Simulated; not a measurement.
## Bi on a La site in LaSb

All numbers are calculated (PBEsol, no spin polarisation, no spin-orbit coupling; PAW set soft_2, 420 eV, k-mesh 2×2×2 shifted by half a step), not measured.

The relaxed host crystal (no gap at this level of theory):

```xyz
2
Lattice="0.0000 3.2260 3.2260 3.2260 0.0000 3.2260 3.2260 3.2260 0.0000" Properties=species:S:1:pos:R:3 pbc="T T T"
La    3.2260    3.2260    3.2260
Sb    0.0000    0.0000    0.0000
```

Supercell of 32 atoms, rows of the matrix [[1,1,1],[1,-3,1],[1,1,-3]] times the cell vectors; Bi on a La site at (0.500, 0.500, 0.500) in fractions of the cell above. Atoms are relaxed at the host's cell, from a start shaken by 0.03 Å near the defect.

**Question.** How does the lattice relax around the defect?

**Answer.** Distances from the Bi atom (Å), by shell of the perfect crystal:

```csv
shell,perfect crystal,"relaxed, charge 0"
6 Sb,3.23,3.21
```

| charge | gap of the cell on the mesh (eV) |
| --- | --- |
| 0 | 0.02 |

Formation energy of the neutral defect: 3.36 eV, taking atoms from and to the elements' standard states (no corrections for gases), so it belongs to those chemical potentials alone.

Relaxed cell at charge 0:

```
LaSb Bi_La charge 0
1.0
     6.4519    6.4519    6.4519
    -6.4519    6.4519   -6.4519
    -6.4519   -6.4519    6.4519
Bi La Sb
1 15 16
Direct
  0.5011 0.9998 0.0001
  0.4998 0.7500 0.2498
  0.7504 0.7505 0.0002
  0.5003 0.5001 0.5001
  0.7501 0.5000 0.2502
  0.0002 0.5001 0.0001
  0.4999 0.2501 0.7500
  0.7502 0.2501 0.5000
  0.9994 0.2498 0.2495
  0.2510 0.2504 0.0003
  0.7502 0.0005 0.7504
  0.0003 0.0000 0.5002
  0.2505 0.0004 0.2502
  0.0003 0.7501 0.7499
  0.2506 0.7506 0.5004
  0.2503 0.5006 0.7502
  0.2520 0.7518 0.0004
  0.2500 0.5000 0.2503
  0.5001 0.5002 0.0002
  0.2503 0.2503 0.5001
  0.4998 0.2484 0.2485
  0.7493 0.2494 0.0002
  0.2517 0.0003 0.7517
  0.4999 0.0000 0.5004
  0.7488 0.0000 0.2492
  0.0001 0.0001 0.0002
  0.4998 0.7509 0.7509
  0.7505 0.7503 0.5004
  0.9997 0.7498 0.2497
  0.7503 0.5003 0.7504
  0.9998 0.4997 0.5000
  0.9998 0.2497 0.7498
```

Caveats: small supercell, so energies and levels can be off by tenths of an eV; one random start near the defect, so other minima are possible.

Wall times, where recorded: PBEsol cell relaxation (2 atoms), 18 s; PBEsol single point (32 atoms), 37 s; PBEsol relaxation (32 atoms), 3.8 min. They ran on 8 threads of Intel Xeon at 2.5 GHz (Skylake/Cascade Lake). Launch command: `dft run input.yaml --threads 8 --pin off --max-ram 14336MiB --backend cpu --events-out ev --progress --plain --runs-dir out`. This isn't a like-for-like benchmark. The machines were shared, so the times are rough. The program was a development build.
